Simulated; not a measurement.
input.yaml

```yaml
crystal:
  lattice:
    - [0.0, 2.7585814736, 2.7585814736]
    - [2.7585814736, 0.0, 2.7585814736]
    - [2.7585814736, 2.7585814736, 0.0]
  atoms:
    - { symbol: Rh, position: [0.125, 0.125, 0.125] }
    - { symbol: Rh, position: [0.875, 0.875, 0.875] }
hamiltonian:
  xc: pbe
  pseudopotentials:
    kind: paw
    paw:
      Rh: "pseudopotentials/Rh.paw"
basis:
  ecutwfc: 420
  fft_grid_basis: typed
kpoints:
  mp_grid: { grid: [16, 16, 16], shift: [0, 0, 0] }
magnetization:
  spin_polarized: false
scf:
  occupations: { method: fermi_dirac, width: 0.1 }
output:
  write_density: true
  write_potential: true
  elf: true
  volumetric_format: npy
```

and its output:

```
Engine: dft, x86_64-unknown-linux-gnu
Pseudopotentials: kind: paw
Pseudopotential: Rh, paw, valence charge 17, recommended cutoff 420 eV (normal) 
Functional definition: PBE
  parameter kappa = 0.804
  parameter beta = 0.06672455060314922
  exchange = pbe_x(kappa = kappa, mu = beta*pi^2/3)
  correlation = pbe_c(beta = beta)
Crystal: 2 atoms, lattice volume = 41.984 Å³
Basis set: ecut = 420 eV, 869 PW (Γ)
Bands: 21, of which v1, the nominal top of the filled ones, is band 17 counted from 1 (16 counted from 0)
Symmetry: 48 space group operations
Space group: Fd-3m (ITA 227), of the structure as read, at distance tolerance 3.5e-5 Å
k-points: 145 of 4096
Non-local potential: Rh, projectors of the file, l = 0: 3, l = 1: 2, l = 2: 2, l = 3: 1
PAW form: soft (Blöchl's): semilocal exchange-correlation on the pseudo side does not see the compensation charge
PAW one-centre angular grid: Rh, 590 points (default); XC on 64 Gauss nodes
Initial density: superposition of atomic densities (neutral atoms: chi_scale 0, normalization atom), corrected by the library's trained network
Initial wavefunctions: pseudopotential atomic-orbital guess
Functional: x = pbe(κ = 0.804, μ = 0.2195149727645171), c = pbe(β = 0.06672455060314922)
SCF iter   1: F=—  HF=-12803.611576 eV  |F-HF|=—  |Δ(HF+E_count)|=         —  Δρ=7.91e-3  dr2=1.93e-2  ethr=1.77e-3  ⟨swp⟩=6.0  Hψ=13167  notcnv=0
SCF iter   2: F=—  HF=-12803.613355 eV  |F-HF|=—  |Δ(HF+E_count)|=   1.78e-3  Δρ=4.98e-3  dr2=7.55e-3  ethr=5.66e-5  ⟨swp⟩=3.1  Hψ=6841  notcnv=0
SCF iter   3: F=—  HF=-12803.611800 eV  |F-HF|=—  |Δ(HF+E_count)|=   1.55e-3  Δρ=7.01e-4  dr2=2.00e-4  ethr=2.22e-5  ⟨swp⟩=2.8  Hψ=5674  notcnv=0
SCF iter   4: F=—  HF=-12803.611835 eV  |F-HF|=—  |Δ(HF+E_count)|=   3.44e-5  Δρ=1.29e-4  dr2=6.55e-6  ethr=5.89e-7  ⟨swp⟩=2.0  Hψ=4303  notcnv=0
SCF iter   5: F=—  HF=-12803.611835 eV  |F-HF|=—  |Δ(HF+E_count)|=   3.70e-7  Δρ=1.45e-5  dr2=6.65e-8  ethr=1.93e-8  ⟨swp⟩=2.0  Hψ=4380  notcnv=0
SCF iter   6: F=-12803.611835 eV  HF=-12803.611835 eV  |F-HF|=3.02e-10  |Δ(HF+E_count)|=   1.27e-7  Δρ=1.07e-6  dr2=3.53e-10  ethr=1.96e-10  ⟨swp⟩=1.0  Hψ=8734  notcnv=0
SCF 1 converged in 6 iterations: F = -12803.611835 eV  dr2 = 3.53e-10
SCF converged after 6 iterations
Free energy (F): -12803.611835 eV
Harris-Foulkes:  -12803.611835 eV  (|F-HF|=3.02e-10)
Internal energy: -12803.502760 eV  (E = F + TS)
E sigma→0 (E₀):  -12803.557298 eV
Entropy (-TS):   -0.109076 eV (-54.538 meV/atom)
Fermi energy:    13.190125 eV
--- Per-component energies (eV) ---
  E_band       = -481.551381
  E_kinetic    = 1143.172308
  E_local      = -4721.749628  (includes V_loc(G=0)·N_el)
  E_nonlocal   = 713.798699
  E_hartree    = 1740.064307
  E_xc         = -440.221984
  E_vxc        = -552.159514  (∫ρ·V_xc dr)
  E_paw        = -7175.402572  (= ΣΔE_a)
  E_vpaw       = -544.743329  (= ΣTr[D̂ρ^β])
  E_aug_tail   = 0.001734  (compensation charges beyond the density's cutoff)
  E_ewald      = -4063.165624
  E_smearing   = -0.109076  (= −TS)
  E_closure    = -0.000000  (closes the sum)
  Σ components = -12803.611835   (vs F -12803.611835, Δ=0.00e0)
--- Band table (eV; the first three rows and the last of 145) ---
  k-point 0: bands = ["-65.8105", "-65.5015", "-33.8665", "-33.8665", "-33.8665", "-33.2604", "-33.2604", "-33.2604", "7.6035", "8.9874", "8.9874", "9.3221", "9.3221", "9.3221", "11.7752", "11.7752", "11.7752", "13.5508", "13.5508", "25.6771", "25.8580"]
  k-point 1: bands = ["-65.8083", "-65.5038", "-33.8691", "-33.8691", "-33.8657", "-33.2614", "-33.2577", "-33.2577", "7.6703", "8.9382", "8.9382", "9.3222", "9.3924", "9.3924", "11.7362", "11.7655", "11.7655", "13.5506", "13.5506", "24.4204", "25.4966"]
  k-point 2: bands = ["-65.8019", "-65.5103", "-33.8765", "-33.8765", "-33.8633", "-33.2643", "-33.2501", "-33.2501", "7.8639", "8.8605", "8.8605", "9.3265", "9.5248", "9.5248", "11.6298", "11.7469", "11.7469", "13.5472", "13.5472", "22.7932", "24.9158"]
  k-point 144: bands = ["-65.6569", "-65.6569", "-33.9933", "-33.9933", "-33.5652", "-33.5652", "-33.1325", "-33.1325", "8.3735", "8.3735", "9.7717", "9.7717", "10.5607", "10.5607", "11.0690", "11.0690", "13.8374", "13.8374", "15.8071", "15.8071", "16.7096"]
```

Launched by

```sh
dft run input.yaml --threads 1 --pin off --max-ram 3584MiB --backend cpu --events-out ev --progress --plain --runs-dir out
```

On 1 thread of Intel(R) Xeon(R) Platinum 8259CL CPU @ 2.50GHz (Skylake/Cascade Lake) (shared host) this took about 8.4 s of wall time and 8.4 s of CPU time.
